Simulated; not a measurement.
# ⁴⁷Ti NMR of the central transition in Na₂La₂Ti₃O₁₀

Cell: a COD entry, ions relaxed with PBE at fixed cell.

Space group I4/mmm (No. 139); a = 3.8353, c = 28.5737 Å.

| site | Wyckoff | site symmetry | x | y | z |
| --- | --- | --- | --- | --- | --- |
| Na | 4e | 4mm | 0.0000 | 0.0000 | 0.2888 |
| La | 4e | 4mm | 0.0000 | 0.0000 | 0.4245 |
| Ti5 | 2a | 4/mmm | 0.0000 | 0.0000 | 0.0000 |
| Ti6 | 4e | 4mm | 0.0000 | 0.0000 | 0.1490 |
| O8 | 4c | mmm. | 0.0000 | 0.5000 | 0.0000 |
| O10 | 4e | 4mm | 0.0000 | 0.0000 | 0.0677 |
| O12 | 8g | 2mm. | 0.0000 | 0.5000 | 0.1342 |
| O16 | 4e | 4mm | 0.0000 | 0.0000 | 0.2099 |

One atom of each set is listed; the run and its k-mesh use a cell of 17 atoms with edges of 14.54, 14.54, 14.54 Å.

Computed with an electronic-structure code: DFT, r2SCAN, plane waves and PAW, scalar-relativistic, 500 eV cutoff, Γ-centred 9×9×9 k-points, Fermi–Dirac smearing 0.02 eV.

⁴⁷Ti has I = 5/2 and Q = 302.0 mb (Pyykkö 2018); at 16.4 T its Larmor frequency is ν₀ = 39.4 MHz. Only the quadrupole interaction is simulated: positions count from each site's isotropic chemical shift, and shift anisotropy, dipolar and J coupling are left out.

The Ti sites: Ti5 (1 atom; 6 O at 1.92–1.93 Å); Ti6 (2 atoms; 5 O at 1.74–1.96 Å).

Fitted components of the simulated spectrum:

```csv
component,|C_Q| (MHz),η
A,5.05,0.00
B,7.18,0.00
```

Task: Which site most likely gives which component?

Result: By the calculation, A is Ti5, B is Ti6. An axis of threefold or higher order runs through Ti5 and Ti6, so V_zz lies along it and η is zero. Like point charges on the first shell alone (each adding as 1/d³) would give the same order.

The largest force is 0.3 eV/Å, so the atoms aren't at the calculated equilibrium and relaxing them would move these values.

Hardware: 1 thread of Arm Neoverse V1 (aarch64; 8 cores open to the job, memory cap 3.0 GiB, no GPU), a shared host with a load of 0.6 a core. Wall time 4.1 min, CPU time 4.1 min, peak memory 1.6 GiB.
